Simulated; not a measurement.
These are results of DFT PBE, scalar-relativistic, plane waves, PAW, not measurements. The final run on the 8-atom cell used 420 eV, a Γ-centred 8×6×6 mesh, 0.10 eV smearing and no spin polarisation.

Formation energies are uncorrected and count from the elements' standard states at the same level.

Q: Propose a candidate for an orthorhombic metal that holds Cd and 2 more elements, with a formation energy near −0.32 eV/atom and about 30 Å³ per atom, in a cell of 8 atoms. Its symmetry should be Amm2 (No. 38).

A: CdHg₃Se₄, space group Amm2 (No. 38). Cd has 4 Se at 2.69 Å; Hg on a site of symmetry m has 4 Se at 2.71 Å; Hg on a site of symmetry mm2 is surrounded by 4 Se at 2.71 Å; around Se on a site of symmetry mm2 lie 4 Hg at 2.71 Å; 2 more sites not described.

```
Cd Hg Se
1.0
     4.42098    0.00000    0.00000
     0.00000    4.41643    6.23479
     0.00000   -4.41643    6.23479
Cd Hg Se
1 3 4
Direct
  0.50000 0.49939 0.49939
  0.00000 0.49965 0.00029
  0.00000 0.00029 0.49965
  0.50000 0.00042 0.00042
  0.00000 0.87524 0.87524
  0.00000 0.37646 0.37646
  0.50000 0.37581 0.87274
  0.50000 0.87274 0.37581
```

The volume per atom is 30.43 Å³ and the density is 7.03 g/cm³. The formation energy is −0.32 eV/atom and the gap on the 8×6×6 mesh of the 8-atom cell is 0 eV (the bands meet within 0.015 eV).

The structure comes from a generated guess, relaxed at this level; another structure or a mixture of phases may lie lower. The answer needn't be unique; the calculation gave this one.

Spin–orbit coupling, which can matter for Hg, is left out. The reference form of Se is held partly by dispersion forces, which this level lacks. A later test with randomly moved atoms came back to the same energy, though modes that don't fit the test's cell weren't probed.

Wall times with 8 atoms in the input, where recorded: PBE single point, 6.9 s; PBE cell relaxation, 64 s. They ran on 4 threads of Intel Xeon Platinum 8488C (Sapphire Rapids). Launch command: `dft run input.yaml --threads 4 --pin off --max-ram 8192MiB --backend cpu --events-out ev --progress --plain --runs-dir out`. This isn't a like-for-like benchmark. The hosts were shared with other jobs. The program was a development build.
